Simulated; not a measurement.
## BBr3: reading a single point

```yaml
crystal:
  lattice:
    - [3.19848, 5.53992, 0.00000]
    - [-3.19848, 5.53992, 0.00000]
    - [0.00000, 0.00000, 6.89145]
  atoms:
    - { symbol: Br, position: [0.04550, 0.33080, 0.25000] }
    - { symbol: Br, position: [0.66920, 0.37630, 0.75000] }
    - { symbol: Br, position: [0.62370, 0.04550, 0.25000] }
    - { symbol: Br, position: [0.95450, 0.66920, 0.75000] }
    - { symbol: Br, position: [0.33080, 0.62370, 0.25000] }
    - { symbol: Br, position: [0.37630, 0.95450, 0.75000] }
    - { symbol: B, position: [0.33330, 0.33340, 0.25000] }
    - { symbol: B, position: [0.66660, 0.66670, 0.75000] }
```

The numbers come from plane-wave PAW DFT: PBE, no spin polarisation, 420 eV, 5×5×4 Γ-centred k points, fermi-dirac occupations (width 0.1 eV). Nothing was relaxed.

Formation energy: -0.47 eV an atom against the elements' usual phases (free molecules for gases, crystals otherwise, with no correction for O₂ or N₂), so it is bound against them; other compounds may still compete. Relaxing would lower it.
Electronic structure: The gap is 3.61 eV, indirect (the least direct gap found is 4.00 eV).
Forces: The largest is on Br3 (and as large on other atoms): 1.38 eV/Å, components (1.38, 0.06, 0.00). It makes 178° with the line to a nearest neighbour, B7 at 1.85 Å, pointing away from it.
Band edges: Within 0.7 eV of the edges, the states project mainly on Br p (100 %) below the gap and on B p (60 %) and Br p (32 %) above it.

Origin: a known structure type with other elements, at an estimated volume, so it need not be a known compound.

The run behind this (8 atoms in its input) took 1.8 min on one thread (processor not recorded). The program was a development build.
